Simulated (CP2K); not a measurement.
# NiO (P-6m2) in CP2K: notebook

The runs below take NiO through single point, with PBE.

Everything below comes from runs of CP2K 2026.2. Logs are shortened: lines on timing, memory, paths and dates and some standing lists are left out, and cuts for length are marked.

**1. The crystal as given**

The structure is hexagonal, space group P-6m2 (No. 187). The conventional cell has a = 2.783 Å, b = 2.783 Å, c = 2.716 Å, α = 90.00°, β = 90.00°, γ = 120.00°. Around Ni (site symmetry -6m2) lie 6 O at 2.10 Å. Around O (site symmetry -6m2) lie 6 Ni at 2.10 Å.

Measurements of this composition are mostly on another form, of space group No. 225.

**2. Single point, PBE**

The input, nio_scf.inp:

```
&GLOBAL
  PROJECT nio_scf
  RUN_TYPE ENERGY_FORCE
  PRINT_LEVEL LOW
&END GLOBAL
&FORCE_EVAL
  METHOD QS
  STRESS_TENSOR ANALYTICAL
  &DFT
    BASIS_SET_FILE_NAME BASIS_MOLOPT
    BASIS_SET_FILE_NAME BASIS_MOLOPT_UZH
    POTENTIAL_FILE_NAME GTH_POTENTIALS
    &MGRID
      CUTOFF 600
      REL_CUTOFF 60
      NGRIDS 5
    &END MGRID
    &QS
      METHOD GPW
      EPS_DEFAULT 1.0E-9
    &END QS
    &KPOINTS
      SCHEME MONKHORST-PACK 8 8 8
      GAMMA_CENTERED T
      SYMMETRY T
      SYMMETRY_BACKEND SPGLIB
    &END KPOINTS
    &SCF
      SCF_GUESS ATOMIC
      EPS_SCF 1.0E-6
      MAX_SCF 100
      ADDED_MOS 20
      CHOLESKY OFF
      EPS_EIGVAL 1.0E-7
      &DIAGONALIZATION ON
        ALGORITHM STANDARD
      &END DIAGONALIZATION
      &MIXING ON
        METHOD BROYDEN_MIXING
        ALPHA 0.4
        BETA 1.5
        NBUFFER 8
      &END MIXING
      &SMEAR ON
        METHOD FERMI_DIRAC
        ELECTRONIC_TEMPERATURE [K] 580.226
      &END SMEAR
    &END SCF
    &XC
      &XC_FUNCTIONAL
        &GGA_X_PBE
        &END GGA_X_PBE
        &GGA_C_PBE
        &END GGA_C_PBE
      &END XC_FUNCTIONAL
    &END XC
    &PRINT
      &KPOINTS ON
      &END KPOINTS
      &MULLIKEN ON
      &END MULLIKEN
      &MO ON
        ENERGIES T
        OCCUPATION_NUMBERS T
        &EACH
          QS_SCF 0
        &END EACH
        ADD_LAST NUMERIC
      &END MO
    &END PRINT
  &END DFT
  &SUBSYS
    &CELL
      A 5.5661215800 0.0000000000 0.0000000000
      B -1.3915303900 2.4102013400 0.0000000000
      C 0.0000000000 0.0000000000 2.7161294400
      PERIODIC XYZ
    &END CELL
    &COORD
      SCALED
      Ni  0.0000000000 0.0000000000 0.0000000000
      Ni  0.5000000000 0.0000000000 0.0000000000
      O   0.3333333333 0.3333333333 0.5000000000
      O   0.8333333333 0.3333333333 0.5000000000
    &END COORD
    &KIND Ni
      BASIS_SET DZVP-MOLOPT-SR-GTH-q18
      POTENTIAL GTH-PBE-q18
    &END KIND
    &KIND O
      BASIS_SET DZVP-MOLOPT-PBE-GTH-q6
      POTENTIAL GTH-PBE-q6
      POTENTIAL_FILE_NAME POTENTIAL_UZH
    &END KIND
    &PRINT
      &ATOMIC_COORDINATES ON
      &END ATOMIC_COORDINATES
      &CELL ON
      &END CELL
    &END PRINT
  &END SUBSYS
  &PRINT
    &FORCES ON
    &END FORCES
    &STRESS_TENSOR ON
    &END STRESS_TENSOR
  &END PRINT
&END FORCE_EVAL
```

Potentials or basis: GTH_POTENTIALS Ni GTH-PBE-q18; POTENTIAL_UZH O GTH-PBE-q6; DZVP-MOLOPT-SR-GTH, DZVP-MOLOPT-PBE-GTH basis.

Command:

```bash
> OMP_NUM_THREADS=1 cp2k.psmp -i nio_scf.inp -o nio_scf.out
```

nio_scf.out:

```text

 CP2K| version string:                                       CP2K version 2026.2
 CP2K| Input file name                                               nio_scf.inp

 GLOBAL| Force Environment number                                              1
 GLOBAL| Basis set file name                                        BASIS_MOLOPT
 GLOBAL| Potential file name                                      GTH_POTENTIALS
 GLOBAL| MM Potential file name                                     MM_POTENTIAL
 GLOBAL| Coordinate file name                                      __STD_INPUT__
 GLOBAL| Method name                                                        CP2K
 GLOBAL| Project name                                                    nio_scf
 GLOBAL| Run type                                                   ENERGY_FORCE
 GLOBAL| FFT library                                                       FFTW3
[... 6 lines left out ...]
 GLOBAL| Total number of message passing processes                             1
 GLOBAL| Number of threads for this process                                    1
 GLOBAL| CPU model name                                 Intel(R) Xeon(R) 6975P-C

 CELL| Volume [angstrom^3]:                                            36.438163
 CELL| Vector a [angstrom]:       5.566     0.000     0.000   |a| =     5.566122
 CELL| Vector b [angstrom]:      -1.392     2.410     0.000   |b| =     2.783061
 CELL| Vector c [angstrom]:       0.000     0.000     2.716   |c| =     2.716129
 CELL| Angle (b,c), alpha [degree]:                                    90.000000
 CELL| Angle (a,c), beta  [degree]:                                    90.000000
 CELL| Angle (a,b), gamma [degree]:                                   120.000000
 CELL| Numerically orthorhombic:                                              NO
 CELL| Periodicity                                                           XYZ

 CELL_REF| Volume [angstrom^3]:                                        36.438163
 CELL_REF| Vector a [angstrom     5.566     0.000     0.000   |a| =     5.566122
 CELL_REF| Vector b [angstrom    -1.392     2.410     0.000   |b| =     2.783061
 CELL_REF| Vector c [angstrom     0.000     0.000     2.716   |c| =     2.716129
 CELL_REF| Angle (b,c), alpha [degree]:                                90.000000
 CELL_REF| Angle (a,c), beta  [degree]:                                90.000000
 CELL_REF| Angle (a,b), gamma [degree]:                               120.000000
 CELL_REF| Numerically orthorhombic:                                          NO
 CELL_REF| Periodicity                                                       XYZ
[... 9 lines left out ...]
 TOTAL NUMBERS AND MAXIMUM NUMBERS

  Total number of            - Atomic kinds:                                   2
                             - Atoms:                                          4
                             - Shell sets:                                     4
                             - Shells:                                        26
                             - Primitive Cartesian functions:                 22
                             - Cartesian basis functions:                     90
                             - Spherical basis functions:                     78

  Maximum angular momentum of- Orbital basis functions:                        3
                             - Local part of the GTH pseudopotential:          2
                             - Non-local part of the GTH pseudopotential:      3

 MODULE QUICKSTEP: ATOMIC COORDINATES IN ANGSTROM

   Atom Kind Element         X             Y             Z       Z(eff)     Mass
      1    1 Ni   28      0.000000      0.000000      0.000000  18.0000  58.6934
      2    1 Ni   28      2.783061      0.000000      0.000000  18.0000  58.6934
      3    2 O     8      1.391530      0.803400      1.358065   6.0000  15.9994
      4    2 O     8      4.174591      0.803400      1.358065   6.0000  15.9994

 SCF PARAMETERS         Density guess:                                    ATOMIC
[... 28 lines left out ...]
    11 Broy./Diag. 0.40E+00    4.2     0.00004769      -370.5841519071  5.78E-04
    12 Broy./Diag. 0.40E+00    4.1     0.00001257      -370.5840328529  1.19E-04
    13 Broy./Diag. 0.40E+00    3.7     0.00000982      -370.5840135764  1.93E-05
    14 Broy./Diag. 0.40E+00    4.7     0.00000125      -370.5840459913 -3.24E-05
    15 Broy./Diag. 0.40E+00    4.0     0.00000151      -370.5840389734  7.02E-06
    16 Broy./Diag. 0.40E+00    3.9     0.00000040      -370.5840421726 -3.20E-06

  *** SCF run converged in    16 steps ***

  Electronic density on regular grids:        -47.9999994525        0.0000005475
  Core density on regular grids:               47.9999999901       -0.0000000099
  Total charge density on r-space grids:        0.0000005376
  Total charge density g-space grids:           0.0000005376

  Overlap energy of the core charge distribution:               0.00000000000000
  Self energy of the core charge distribution:               -605.36169242867550
  Core Hamiltonian energy:                                    170.12474899666984
  Hartree energy:                                             105.50644127567971
  Exchange-correlation energy:                                -40.85232142649257
  Electronic entropic energy:                                  -0.00121858976530
  Fermi energy:                                                 0.38707788804010

  Total energy:                                              -370.58404217257140
  Total energy (extrapolated to T->0):                       -370.58343287768878

 MO| EIGENVALUES AND OCCUPATION NUMBERS FOR K POINT 1
 MO|
 MO|  Index      Eigenvalue [a.u.]        Eigenvalue [eV]             Occupation
 MO|      1              -3.494957             -95.102618               2.000000
 MO|      2              -3.494916             -95.101500               2.000000
 MO|      3              -1.906377             -51.875157               2.000000
 MO|      4              -1.906301             -51.873091               2.000000
 MO|      5              -1.899623             -51.691372               2.000000
 MO|      6              -1.899399             -51.685268               2.000000
[... 686 lines left out ...]
 MO|     43               1.746636              47.528369               0.000000
 MO|     44               1.746636              47.528370               0.000000
 MO| Sum:                                                              48.941324
 MO| E(Fermi):            0.387078 a.u.         10.532925 eV

 [... the levels of further k-points ...]

 !-----------------------------------------------------------------------------!
                     Mulliken Population Analysis

 #  Atom  Element  Kind  Atomic population                           Net charge
       1     Ni       1         17.724303                              0.275697
       2     Ni       1         17.724303                              0.275697
       3     O        2          6.275697                             -0.275697
       4     O        2          6.275697                             -0.275697
 # Total charge                             48.000000                  0.000000

 !-----------------------------------------------------------------------------!

 ENERGY| Total FORCE_EVAL ( QS ) energy [hartree]           -370.584045236527174

 FORCES| Atomic forces [hartree/bohr]
 FORCES|   Atom     x               y               z               |f|
 FORCES|      1 -9.35894879E-06 -5.39459504E-06  4.73783849E-15   1.08023876E-05
 FORCES|      2 -9.35945638E-06 -5.39478749E-06  7.52223737E-15   1.08029235E-05
 FORCES|      3  9.14794611E-06  5.49372170E-06  4.17403116E-15   1.06707964E-05
 FORCES|      4  9.14691679E-06  5.49333459E-06  4.23409949E-15   1.06697147E-05
 FORCES| Sum    -4.23542262E-07  1.97673756E-07  2.06682065E-14
 FORCES| Total atomic force                                       4.67400215E-07

 STRESS| Analytical stress tensor [bar]
 STRESS|                        x                   y                   z
 STRESS|      x        1.39161356802E+04  -2.88647278563E+02  -1.61015976796E-09
 STRESS|      y       -2.88647278563E+02   1.41577373993E+04  -3.49094870260E-09
 STRESS|      z       -1.61015976796E-09  -3.49094870260E-09  -1.32720373706E+04
 STRESS| 1/3 Trace                                             4.93394523628E+03
 STRESS| Determinant                                          -2.61376421308E+12

 STRESS| Eigenvectors and eigenvalues of the analytical stress tensor [bar]
 STRESS|                        1                   2                   3
 STRESS| Eigenvalues  -1.32720373706E+04   1.37240306448E+04   1.43498424347E+04
 STRESS|      x           0.000000000000      0.832484627330     -0.554048143449
 STRESS|      y           0.000000000000      0.554048143449      0.832484627330
 STRESS|      z           1.000000000000     -0.000000000000     -0.000000000000
```

It took 82 s on 1 thread of Intel Xeon 6975P-C (Granite Rapids), shared host; peak memory 0.44 GiB.

Results:

* Free energy: -10084.1047 eV
* Pressure: 0.5 GPa
* Band gap on the k mesh: none (metal or under the smearing width)
* Mulliken charges: Ni +0.28; O -0.28 e

Caveat: Mulliken charges move with the basis; the basis of atomic orbitals isn't converged, which shifts pressures, moduli and gaps; the run has no spin polarisation; semilocal functionals often make such compounds metallic where correlation or magnetic order opens a gap, which also shifts bond lengths.

**3. Single point, PBE, collinear spin, ferrimagnetic start**

nio_scf.inp, as its differences from that of step 2:

```diff
@@ -12,2 +12,4 @@
     POTENTIAL_FILE_NAME GTH_POTENTIALS
+    UKS T
+    MULTIPLICITY 1
     &MGRID
@@ -30,4 +32,4 @@
       EPS_SCF 1.0E-6
-      MAX_SCF 100
-      ADDED_MOS 20
+      MAX_SCF 150
+      ADDED_MOS 20 20
       CHOLESKY OFF
@@ -38,6 +40,6 @@
       &MIXING ON
-        METHOD BROYDEN_MIXING
+        METHOD PULAY_MIXING
         ALPHA 0.4
         BETA 1.5
-        NBUFFER 8
+        NBUFFER 6
       &END MIXING
@@ -49,7 +51,3 @@
     &XC
-      &XC_FUNCTIONAL
-        &GGA_X_PBE
-        &END GGA_X_PBE
-        &GGA_C_PBE
-        &END GGA_C_PBE
+      &XC_FUNCTIONAL PBE
       &END XC_FUNCTIONAL
@@ -80,4 +78,4 @@
       SCALED
-      Ni  0.0000000000 0.0000000000 0.0000000000
-      Ni  0.5000000000 0.0000000000 0.0000000000
+      Ni1 0.0000000000 0.0000000000 0.0000000000
+      Ni2 0.5000000000 0.0000000000 0.0000000000
       O   0.3333333333 0.3333333333 0.5000000000
@@ -85,5 +83,13 @@
     &END COORD
-    &KIND Ni
+    &KIND Ni1
+      ELEMENT Ni
       BASIS_SET DZVP-MOLOPT-SR-GTH-q18
       POTENTIAL GTH-PBE-q18
+      MAGNETIZATION 1.0
+    &END KIND
+    &KIND Ni2
+      ELEMENT Ni
+      BASIS_SET DZVP-MOLOPT-SR-GTH-q18
+      POTENTIAL GTH-PBE-q18
+      MAGNETIZATION -0.5
     &END KIND
```

Potentials or basis: GTH_POTENTIALS Ni GTH-PBE-q18; POTENTIAL_UZH O GTH-PBE-q6; DZVP-MOLOPT-SR-GTH, DZVP-MOLOPT-PBE-GTH basis.

Command:

```bash
> OMP_NUM_THREADS=1 cp2k.psmp -i nio_scf.inp -o nio_scf.out
```

It took 11 min on 1 thread of Intel Xeon 6975P-C (Granite Rapids), shared host; peak memory 0.6 GiB.

It converged, with:

* Free energy: -10084.0965 eV
* Pressure: 1.0 GPa
* Band gap on the k mesh: none (metal or under the smearing width)
* Net moment: -0.97 μB per cell
* Absolute moment: 0.99 μB per cell
* Site moments: Ni -0.38; O -0.11 μB
* Mulliken charges: Ni +0.28; O -0.28 e

Forces on the atoms (eV/Å):
```
Ni  -0.002 -0.001  0.000
Ni  -0.002 -0.001  0.000
O    0.002  0.001  0.000
O    0.002  0.001  0.000
```

Stress tensor (GPa, compression positive):
```
 2.03  0.00  0.00
 0.00  2.02  0.00
 0.00  0.00 -0.91
```

Levels at points of the mesh, in eV from the Fermi level:
Spin up:
```tsv
k point	band 20	band 21	band 22	band 23	band 24	band 25	band 26	band 27	band 28	band 29
(0.00, 0.00, 0.00)	-0.75	-0.75	-0.43	-0.30	0.24	0.24	0.82	1.41	6.44	9.68
(0.00, 0.00, 0.50)	-0.73	-0.42	-0.40	-0.27	0.16	0.16	1.19	5.84	7.54	8.22
(0.00, 0.50, 0.00)	-0.91	-0.43	-0.43	-0.31	-0.31	0.82	0.82	6.44	6.44	9.68
(0.00, 0.50, 0.50)	-0.42	-0.40	-0.40	-0.28	-0.28	1.19	1.19	5.84	5.84	12.16
(0.50, 0.00, 0.00)	-0.83	-0.54	-0.54	-0.07	-0.07	0.14	0.14	4.00	4.00	13.09
(0.50, 0.00, 0.50)	-1.00	-0.46	-0.46	-0.31	-0.31	0.76	0.76	7.14	7.14	10.72
(0.50, 0.50, 0.00)	-1.12	-0.94	-0.94	-0.38	-0.38	0.96	0.96	7.13	7.13	10.94
(0.50, 0.50, 0.50)	-0.55	-0.46	-0.46	-0.02	-0.02	1.25	1.25	6.47	6.47	10.64
```
Spin down:
| k point | band 21 | band 22 | band 23 | band 24 | band 25 | band 26 | band 27 | band 28 |
| --- | --- | --- | --- | --- | --- | --- | --- | --- |
| (0.00, 0.00, 0.00) | -1.30 | -0.77 | -0.73 | -0.13 | -0.13 | 0.39 | 1.30 | 6.36 |
| (0.00, 0.00, 0.50) | -0.85 | -0.79 | -0.70 | -0.28 | -0.27 | 0.72 | 5.71 | 7.40 |
| (0.00, 0.50, 0.00) | -0.77 | -0.77 | -0.73 | -0.73 | 0.39 | 0.39 | 6.36 | 6.36 |
| (0.00, 0.50, 0.50) | -0.78 | -0.78 | -0.70 | -0.70 | 0.72 | 0.72 | 5.71 | 5.71 |
| (0.50, 0.00, 0.00) | -0.91 | -0.91 | -0.46 | -0.46 | -0.33 | -0.33 | 3.86 | 3.86 |
| (0.50, 0.00, 0.50) | -0.80 | -0.80 | -0.75 | -0.75 | 0.31 | 0.31 | 7.00 | 7.00 |
| (0.50, 0.50, 0.00) | -1.31 | -1.31 | -0.76 | -0.76 | 0.51 | 0.51 | 6.99 | 6.99 |
| (0.50, 0.50, 0.50) | -0.77 | -0.77 | -0.42 | -0.42 | 0.76 | 0.76 | 6.34 | 6.34 |

Caveat: Mulliken charges move with the basis; the basis of atomic orbitals isn't converged, which shifts pressures, moduli and gaps; semilocal functionals often make such compounds metallic where correlation or magnetic order opens a gap, which also shifts bond lengths. With open d or f shells a metallic result of PBE can be an artefact of self-interaction; +U or a hybrid may open a gap.

**4. Single point, PBE, collinear spin, zero start**

nio_scf.inp, as its differences from that of step 3:

```diff
@@ -78,4 +78,4 @@
       SCALED
-      Ni1 0.0000000000 0.0000000000 0.0000000000
-      Ni2 0.5000000000 0.0000000000 0.0000000000
+      Ni  0.0000000000 0.0000000000 0.0000000000
+      Ni  0.5000000000 0.0000000000 0.0000000000
       O   0.3333333333 0.3333333333 0.5000000000
@@ -83,13 +83,5 @@
     &END COORD
-    &KIND Ni1
-      ELEMENT Ni
+    &KIND Ni
       BASIS_SET DZVP-MOLOPT-SR-GTH-q18
       POTENTIAL GTH-PBE-q18
-      MAGNETIZATION 1.0
-    &END KIND
-    &KIND Ni2
-      ELEMENT Ni
-      BASIS_SET DZVP-MOLOPT-SR-GTH-q18
-      POTENTIAL GTH-PBE-q18
-      MAGNETIZATION -0.5
     &END KIND
```

Command:

```bash
> OMP_NUM_THREADS=1 cp2k.psmp -i nio_scf.inp -o nio_scf.out
```

Wall time 1.8 min (1 thread of Intel Xeon 6975P-C (Granite Rapids), shared host); peak memory 0.58 GiB.

It converged, with:

```yaml
Free_energy: -10084.1052 eV
Pressure: 0.5 GPa
Band_gap_on_the_k_mesh: none (metal or under the smearing width)
Net_moment: 0.00 μB per cell
Absolute_moment: 0.00 μB per cell
Mulliken_charges: Ni +0.28; O -0.28 e
```

Stress tensor (GPa, compression positive):
```
 1.39 -0.03  0.00
-0.03  1.42  0.00
 0.00  0.00 -1.33
```

Levels at points of the mesh, in eV from the Fermi level:
Spin up:
```
           k point  band 22  band 23  band 24  band 25  band 26  band 27
(0.00, 0.00, 0.00)    -0.58    -0.50     0.05     0.05     0.60     1.34
(0.00, 0.00, 0.50)    -0.52    -0.52    -0.06    -0.06     0.95     5.78
(0.00, 0.50, 0.00)    -0.58    -0.50    -0.50     0.60     0.60     6.40
(0.00, 0.50, 0.50)    -0.52    -0.51    -0.51     0.95     0.95     5.78
(0.50, 0.00, 0.00)    -0.72    -0.26    -0.26    -0.09    -0.09     3.92
(0.50, 0.00, 0.50)    -0.58    -0.54    -0.54     0.53     0.53     7.06
(0.50, 0.50, 0.00)    -1.11    -0.55    -0.55     0.74     0.74     7.05
(0.50, 0.50, 0.50)    -0.59    -0.21    -0.21     1.01     1.01     6.40
```
Spin down:
| k point | band 22 | band 23 | band 24 | band 25 | band 26 | band 27 |
| --- | --- | --- | --- | --- | --- | --- |
| (0.00, 0.00, 0.00) | -0.58 | -0.50 | 0.05 | 0.05 | 0.60 | 1.34 |
| (0.00, 0.00, 0.50) | -0.52 | -0.52 | -0.06 | -0.06 | 0.95 | 5.78 |
| (0.00, 0.50, 0.00) | -0.58 | -0.50 | -0.50 | 0.60 | 0.60 | 6.40 |
| (0.00, 0.50, 0.50) | -0.52 | -0.51 | -0.51 | 0.95 | 0.95 | 5.78 |
| (0.50, 0.00, 0.00) | -0.72 | -0.26 | -0.26 | -0.09 | -0.09 | 3.92 |
| (0.50, 0.00, 0.50) | -0.58 | -0.54 | -0.54 | 0.53 | 0.53 | 7.06 |
| (0.50, 0.50, 0.00) | -1.11 | -0.55 | -0.55 | 0.74 | 0.74 | 7.05 |
| (0.50, 0.50, 0.50) | -0.59 | -0.21 | -0.21 | 1.01 | 1.01 | 6.40 |

Caveat: Mulliken charges move with the basis; the basis of atomic orbitals isn't converged, which shifts pressures, moduli and gaps; semilocal functionals often make such compounds metallic where correlation or magnetic order opens a gap, which also shifts bond lengths. With open d or f shells a metallic result of PBE can be an artefact of self-interaction; +U or a hybrid may open a gap.

**5. Summary**

```tsv
spin	MAX_SCF	MIXING METHOD	NBUFFER	ADDED_MOS	MULTIPLICITY of the start	gap on the mesh (eV)	pressure (GPa)	moment (μB)
off	100	BROYDEN_MIXING	8	[20]	-	none	0.5	-
collinear, ferrimagnetic start	150	PULAY_MIXING	6	[20, 20]	1	none	1.0	0.97
collinear, zero start	150	PULAY_MIXING	6	[20, 20]	1	none	0.5	0.00
```

Alike in all rows: task single point; level PBE; potentials or basis GTH_POTENTIALS Ni GTH-PBE-q18; POTENTIAL_UZH O GTH-PBE-q6; DZVP-MOLOPT-SR-GTH, DZVP-MOLOPT-PBE-GTH basis; cell as given; k mesh 8 × 8 × 8; smearing fermi-dirac 0.05 eV.

Caveats: the basis of atomic orbitals isn't converged, which shifts pressures, moduli and gaps; semilocal functionals often make such compounds metallic where correlation or magnetic order opens a gap, which also shifts bond lengths.

Absolute energies hang on the potentials; compare differences alone.
